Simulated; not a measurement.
**⁵⁷Fe Mössbauer parameters in SiC with Fe replacing Si**

Cell: a supercell of SiC (wurtzite type, P6_3mc) built from a COD entry, with the ions relaxed around the defect (PBE).

```xyz
48
Lattice="6.1520 0.0000 0.0000 -4.6140 7.9917 0.0000 0.0000 0.0000 10.0960" Properties=species:S:1:pos:R:3 pbc="T T T"
Fe   -0.0029    1.7852    0.0445
Si   -0.0001    1.7758    5.0630
Si   -1.5302    4.4306    0.0169
Si   -1.5405    4.4410    5.0726
Si   -3.0728    7.1195    0.0177
Si   -3.0736    7.1021    5.0739
Si    3.0753    1.7721    0.0194
Si    3.0762    1.7747    5.0753
Si    1.5322    4.4430    0.0140
Si    1.5413    4.4432    5.0719
Si   -0.0059    7.1046    0.0141
Si   -0.0023    7.0991    5.0744
Si    1.5334    0.8907    2.5529
Si    1.5421    0.8869    7.5995
Si    0.0010    3.5450    2.5504
Si    0.0006    3.5595    7.5994
Si   -1.5385    6.2137    2.5399
Si   -1.5403    6.2116    7.6086
Si    4.6188    0.8892    2.5513
Si    4.6094    0.8839    7.5996
Si    3.0760    3.5478    2.5379
Si    3.0769    3.5504    7.5999
Si    1.5385    6.2177    2.5389
Si    1.5403    6.2144    7.6024
C     0.0001    1.7748    2.0350
C    -0.0007    1.7766    6.9604
C    -1.5369    4.4373    1.9201
C    -1.5445    4.4409    6.9608
C    -3.0743    7.1054    1.9206
C    -3.0760    7.0983    6.9629
C     3.0760    1.7720    1.9224
C     3.0765    1.7831    6.9585
C     1.5380    4.4415    1.9182
C     1.5458    4.4417    6.9608
C    -0.0019    7.1021    1.9185
C     0.0002    7.0934    6.9644
C     1.5478    0.8811    4.4561
C     1.6011    0.8509    9.4556
C     0.0009    3.5661    4.4556
C     0.0040    3.6521    9.4492
C    -1.5392    6.2134    4.4396
C    -1.5504    6.2001    9.5008
C     4.6042    0.8791    4.4559
C     4.5481    0.8399    9.4558
C     3.0759    3.5505    4.4364
C     3.0755    3.5524    9.4926
C     1.5392    6.2183    4.4388
C     1.5480    6.2275    9.4946
```

Atom numbers follow the list; atoms alike are taken as one site, whose name carries the number of the first.

Method: Kohn–Sham DFT, PBE+U (U = 4.0 eV on Fe d), plane waves and PAW, scalar-relativistic, collinear spin, 420 eV cutoff, Γ-centred 4×3×2 k-points, Fermi–Dirac smearing 0.01 eV, cell charge -1. Start moments as typed (μB): 5 on each Fe, none on the rest. The program fits them to the shells of the files, so those used differ somewhat.

Isomer shifts (against α-Fe) follow from the electron density at the nucleus, δ = α(ρ − ρ₀), with α = -0.366 mm s⁻¹ a₀³ and ρ₀ = 14904.00 a₀⁻³ from a line fitted to 10 measured compounds at this level of theory (rms miss 0.11 mm/s). ΔE_Q = ½eQV_zz(1 + η²/3)^½ with Q = 0.160 b for the 14.4 keV state. B_c is the Fermi-contact field along the atom's own moment; orbital and dipolar fields are not included.

(1) Where do the absorption lines lie when the magnetic splitting is averaged out (above the ordering temperature, with the gradients of this state)?

(2) And the six lines of Fe from the contact field alone, leaving the quadrupole term aside?

## Answers

(1) Fe (1 atom a cell): δ = -0.28, |ΔE_Q| = 0.14 mm/s, a doublet at -0.35 and -0.20 mm/s.

(2) With |B_c| = 16.9 T and nuclear moments 0.090604 and -0.15532 μN the lines lie at -3.00, -1.85, -0.71, 0.15, 1.30, 2.44 mm/s, in the ratio 3:2:1:1:2:3 for a powder.

The defect repeats with the cell of 48 atoms, so it feels its images: sites between two images don't show the values beside a lone defect, and zeros or small values of η there can come from the images' arrangement. A uniform background compensates the cell's charge. With these PAW files V_zz is typically within 2 to 3 % of all-electron values, but misses above 10 % occur on Fe. With a gap of 0.8 eV on this mesh, small gradients can still move by 0.1 × 10²¹ V/m² or more as the k-mesh gets denser. Shifts outside the range of the fitted compounds (-0.1 to 1.5 mm/s for Fe) are extrapolations. Semilocal functionals underestimate the core's spin polarisation, so contact fields of ionic iron come out too small in magnitude. On Fe B_c is a small difference of large parts, and can be wrong severalfold and even in sign.

The run behind this (48 atoms in its input) took 2.8 min of wall time on 4 threads of Arm Neoverse V2, with a peak memory of 3.1 GiB. Command: `dft run input.yaml --threads 4 --pin off --max-ram 8192MiB --backend cpu --events-out ev --progress --plain --runs-dir out`. The host was shared, and the program was a development build.
